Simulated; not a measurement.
The calculation used DFT PBE, scalar-relativistic, plane waves, PAW. Settings: cutoff 420 eV, Γ-centred meshes spaced at most about 0.3 Å⁻¹ (2π included), Gaussian smearing. No spin polarisation in the final relaxations.

All energies are static (0 K, no zero-point motion). All come from trial cells, and lower structures may exist.

Problem. Order these relaxed structures of BN by energy, lowest first, with the energy over the lowest of them.
1.

Space group Pnma (No. 62). a = 4.889 Å, b = 2.590 Å, c = 4.287 Å, α = 90.00°, β = 90.00°, γ = 90.00°
| atom | site | symmetry | x | y | z |
| --- | --- | --- | --- | --- | --- |
| B | 4c | .m. | 0.1599 | 0.2500 | 0.5912 |
| N | 4c | .m. | 0.8227 | 0.2500 | 0.6091 |

2.

Space group Pm-3n (No. 223). a = 4.440 Å, b = 4.440 Å, c = 4.440 Å, α = 90.00°, β = 90.00°, γ = 90.00°
```
atom  site  symmetry       x       y       z
   B    6d     -4m.2  0.5000  0.0000  0.7500
   N    6c     -4m.2  0.0000  0.5000  0.7500
```

Solution. 1 (0 meV/atom), 2 (63 meV/atom). Forms: 1 Pnma; 2 Pm-3n. Counting N atoms around B (those within 1.25 times the shortest such distance or 1.15 times the sum of covalent radii): cell 1 has B 4; cell 2 has B 4.

Cells relaxed within their symmetry can be saddle points. The part of the Crystallography Open Database at hand lists BN in space groups No. 164, 186, 187, 191, 194 and others; no cell shown has one of them. Some structure types and database cells were kept out of the candidates from the start, so a known form may be missing.

Of two of the runs behind this (PBE cell relaxation; inputs of 8 to 12 atoms), the shorter took 17 s of wall time and the longer 39 s, on one thread of Arm Neoverse V1. Launch command: `dft run input.yaml --threads 1 --pin off --max-ram 2560MiB --backend cpu --events-out ev --progress --plain --runs-dir out`. The hosts were shared with other jobs. The program was a development build.
